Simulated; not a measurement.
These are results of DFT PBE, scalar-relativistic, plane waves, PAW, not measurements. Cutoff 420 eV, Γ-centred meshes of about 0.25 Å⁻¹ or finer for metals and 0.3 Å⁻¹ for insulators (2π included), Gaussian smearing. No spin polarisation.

A search over trial structures of Zr3AlN3 gave this relaxed cell.

```cif
data_structure
_symmetry_space_group_name_H-M 'P4/mmm'
_symmetry_Int_Tables_number 123
_cell_length_a 3.2456
_cell_length_b 3.2456
_cell_length_c 8.4765
_cell_angle_alpha 90.000
_cell_angle_beta 90.000
_cell_angle_gamma 90.000
_cell_volume 89.29
loop_
_atom_site_label
_atom_site_type_symbol
_atom_site_symmetry_multiplicity
_atom_site_Wyckoff_symbol
_atom_site_fract_x
_atom_site_fract_y
_atom_site_fract_z
_atom_site_occupancy
Zr1 Zr 2 h 0.50000 0.50000 0.27658 1
Zr2 Zr 1 a 0.00000 0.00000 0.00000 1
Al1 Al 1 b 0.00000 0.00000 0.50000 1
N1 N 2 g 0.00000 0.00000 0.26360 1
N2 N 1 c 0.50000 0.50000 0.00000 1
```

**Question.** Is this structure dynamically stable?

**Answer.** As far as tested, yes. The phonons on a 2×2×1 q mesh of the computed 7-atom cell show no imaginary mode. (Phonon run: 10×10×4 k mesh, Gaussian smearing of 0.10 eV.) After random moves of the atoms it relaxes back. The optical modes at Γ run from 131 to 534 cm⁻¹. Zr on a site of symmetry 4mm has 5 N at 2.30–2.34 Å and 4 Al at 2.98 Å; Zr on a site of symmetry 4/mmm has 6 N at 2.23–2.29 Å; Al has 2 N at 2.00 Å and 8 Zr at 2.98 Å; N on a site of symmetry 4mm has 1 Al at 2.00 Å and 5 Zr at 2.23–2.30 Å; 1 more site not described. The phonon run warned that its eigensolver hadn't fully converged.

Phonons of metals hang on the k mesh and the smearing.

Wall-clock times, where recorded: PBE cell relaxation (7 atoms), 77 s on one thread; PBE phonon run, 6.2 min on 3 threads. They ran on Arm Neoverse V2. Launch command of the longer: `dft run input.yaml --threads 3 --pin off --max-ram 7680MiB --backend cpu --events-out ev --progress --plain --runs-dir out`. Each time covers all that its run computed. The hosts were shared, and the program was a development build.
